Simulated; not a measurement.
## Run, LiGa₂Au

input.yaml

```yaml
crystal:
  lattice:
    - [-0.002148, 3.084831, 3.043458]
    - [3.108691, -0.018474, 3.059783]
    - [3.091325, 3.08379, -0.001107]
  atoms:
    - { symbol: Li, position: [0.110836, 0.951846, 0.011721] }
    - { symbol: Ga, position: [0.202245, 0.265538, 0.18142] }
    - { symbol: Ga, position: [0.708446, 0.741268, 0.778879] }
    - { symbol: Au, position: [0.503244, 0.563442, 0.447683] }
kpoints:
  mp_grid: { grid: [5, 5, 5], shift: [0.5, 0.0, 0.0] }
magnetization:
  spin_polarized: false
scf:
  occupations: { method: methfessel_paxton, width: 0.0466 }
  lower_state_search: "off"
  max_iter: 200
hamiltonian:
  pseudopotentials: { kind: paw }
  xc: lda
basis:
  ecutwfc: 420
  fft_grid_basis: typed
output:
  forces: true
  stress: true
  eigenvalues: true
  bader: true
  populations: true
  elf: true
  write_potential: true
  volumetric_format: npy
  dos:
    e_range: [-12, 8]
    de: 0.05
    projected: { site_lists: { Au: [Au], Ga: [Ga], Li: [Li] } }
checkpoint:
  read: saved_state
```

The run starts from an earlier solution of this cell. 

Excerpt of what it printed:

```
Pseudopotentials: kind: paw
Pseudopotential: Li, paw, valence charge 3, recommended cutoff 420 eV (normal), Li.paw
Pseudopotential: Ga, paw, valence charge 13, recommended cutoff 420 eV (normal), Ga.paw
Pseudopotential: Au, paw, valence charge 19, recommended cutoff 420 eV (normal), Au.paw
Functional definition: SPW92
  exchange = slater_x
  correlation = pw_c
Crystal: 4 atoms, lattice volume = 58.560 Å³
Basis set: ecut = 420 eV, 1149 PW (Γ)
Bands: 29, of which v1, the nominal top of the filled ones, is band 24 counted from 1 (23 counted from 0)
Symmetry: 1 space group operations
Space group: P1 (ITA 1), of the structure as read, at distance tolerance 3.9e-5 Å
k-points: 63 of 125 (time reversal used)
Initial density: read from a saved state, or passed on in memory by an earlier SCF of this step, an earlier step, the calling program or the single point that the run made first
Functional: x = slater, c = lda
Free energy (F): -20480.7004 eV
Harris-Foulkes:  -20480.7004 eV  (|F-HF|=5.71e-8)
Internal energy: -20480.7002 eV  (E = F + TS)
E sigma→0 (E₀):  -20480.7003 eV
Entropy (-TS):   -0.0002 eV (-0.061 meV/atom)
Fermi energy:    13.5506 eV
--- Stress (GPa, compression-positive) ---
       14.0189       1.9973      -0.6857
        1.9973      12.8037       2.8525
       -0.6857       2.8525       7.8725
  P = ⅓ Tr σ = 11.5650 GPa (115.650 kbar)
--- Löwdin populations: 4 sites ---
  site symbol       q [e]
     0     Li      2.2218
     1     Ga     13.6925
     2     Ga     13.6843
     3     Au     18.1879
  spilling = 0.0044 (of n_electrons = 48.0000)
```

Origin: a cell with some sites substituted, so it need not be a known compound. Caveats: the k mesh is coarse if the cell is a metal; atoms or cell far from equilibrium.

Run time: the run behind this (4 atoms in its input) took 52 s on 2 threads (processor not recorded). The program was a development build.
